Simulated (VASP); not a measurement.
Write the native input for VASP 6.6.1 that does the following.

| Quantity | Value |
| --- | --- |
| Task | work function |
| Functional | PBE |
| Potentials or basis | VASP PAW PBE potentials, release 64 (Si, Ni) |
| Cutoff | 520 eV |
| k mesh | 10 × 10 × 1 |
| Occupations | methfessel-paxton, width 0.1 eV |
| Spin | no spin polarisation |
| Dipole correction | yes |
| Further INCAR settings | ALGO = Normal; EDIFF = 1e-07 |

The structure of Si2Ni lies in POSCAR:

```
Si2Ni                                   
1.0
    3.8668983000      0.0000000000      0.0000000000
   -1.9334491000      3.3488322000      0.0000000000
    0.0000000000      0.0000000000     29.6252887400
  Si              Ni            
     4     2
Direct
     0.3333340000000007    0.6666659999999993    0.4256721242408552
     0.6666669999999968    0.3333330000000032    0.4719192737895803
     0.0000000000000000    0.0000000000000000    0.5280841362104176
     0.3333340000000007    0.6666659999999993    0.5743278757591448
     0.0000000000000000    0.0000000000000000    0.4486467933028968
     0.6666669999999968    0.3333330000000032    0.5513497966970983
```

The cell was built by a generator and needn't be a form met in nature.

The input as run:

INCAR

```
PREC = Accurate
ENCUT = 520
EDIFF = 1E-7
ISMEAR = 1
SIGMA = 0.1
LREAL = False
LASPH = True
NELM = 150
ALGO = Normal
ISIF = 2
LWAVE = False
LCHARG = True
LDIPOL = True
IDIPOL = 3
DIPOL = 0.5 0.5 0.500
GGA = PE
LVHAR = True
LVACPOTAV = True
KPAR = 2
```

KPOINTS

```
regular mesh
0
Gamma
  10 10 1
```

Potentials or basis: VASP PAW PBE potentials, release 64 (Si, Ni).

The run is started by

```sh
$ cat potpaw_PBE.64/Si/POTCAR potpaw_PBE.64/Ni/POTCAR > POTCAR
$ mpirun -np 2 vasp_std > vasp.out
```

Results of the run:

```json
{"Largest force": "0.019 eV/Å", "Band gap on the k mesh": "none (metal or under the smearing width)", "Work function of the upper face": "4.54 eV", "Work function of the lower face": "4.54 eV"}
```

Wall time 97 s on 2 MPI ranks on Intel(R) Xeon(R) 6975P-C (Granite Rapids), on a shared host, peak memory 0.48 GiB a rank.
